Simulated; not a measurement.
The calculation used an electronic-structure code, DFT PBE, scalar-relativistic, plane waves, PAW. Settings: cutoff 420 eV, Γ-centred meshes spaced at most about 0.3 Å⁻¹ (2π included), Gaussian smearing. No spin polarisation.

Temperature and zero-point effects are left out.

Two forms of Be4TeSe3 were relaxed alike.

A.

```xyz
8
Lattice="-2.6515 2.6515 5.2982 2.6515 -2.6515 5.2982 2.6515 2.6515 -5.2982" Properties=species:S:1:pos:R:3 pbc="T T T"
Be   -1.2556    1.2556    6.6747
Be    1.2556   -1.2556    6.6747
Be    1.3958    1.3958   -1.3765
Be    1.2556    1.2556    3.9217
Te    0.0000    0.0000    0.0000
Se    2.6515    0.0000    2.6491
Se    0.0000    2.6515    2.6491
Se    0.0000    0.0000    5.2982
```

B.

```xyz
8
Lattice="3.7544 0.0000 0.0000 0.0000 3.7544 0.0000 0.0000 0.0000 10.5823" Properties=species:S:1:pos:R:3 pbc="T T T"
Be    1.8772    0.0000    4.0232
Be    0.0000    1.8772    6.5591
Be    0.0000    1.8772    1.4900
Be    1.8772    0.0000    9.0923
Te    0.0000    0.0000    0.0000
Se    1.8772    1.8772    2.7528
Se    0.0000    0.0000    5.2912
Se    1.8772    1.8772    7.8295
```

Problem. Which arrangement of the elements on these sites is preferred, and by what margin?

Solution. A is lower, by 3 meV/atom. The two share one framework of sites and differ in which element sits where. A has Te and Se ordered on zinc blende sites, space group I-42m (No. 121), 18.6 Å³/atom and a gap of 2.34 eV on its mesh; B has Te and Se ordered on zinc blende sites, space group P-4m2 (No. 115), 18.6 Å³/atom and a gap of 2.16 eV. Counting Se or Te atoms around Be (for each partner element, those within 1.25 times its shortest distance or 1.15 times the sum of covalent radii, where it is the nearest in units of that sum or under 1.3), A and B both have Be 4. In A, Be is surrounded by 3 Se at 2.25–2.27 Å and 1 Te at 2.41 Å; Te has 4 Be at 2.41 Å; Se on a site of symmetry -4 has 4 Be at 2.27 Å; 1 more site not described. In B, around Be on its first site lie 4 Se at 2.27 Å; Te is surrounded by 4 Be at 2.40 Å; Se on a site of symmetry 2mm has 4 Be at 2.26–2.27 Å; 2 more sites not described. Both come from invented guesses.

These runs have no spin–orbit coupling, which can matter for Te. Kohn–Sham gaps at this level usually fall short of measured ones. The missing spin–orbit coupling can work the other way here. Cells relaxed within their symmetry can be saddle points.
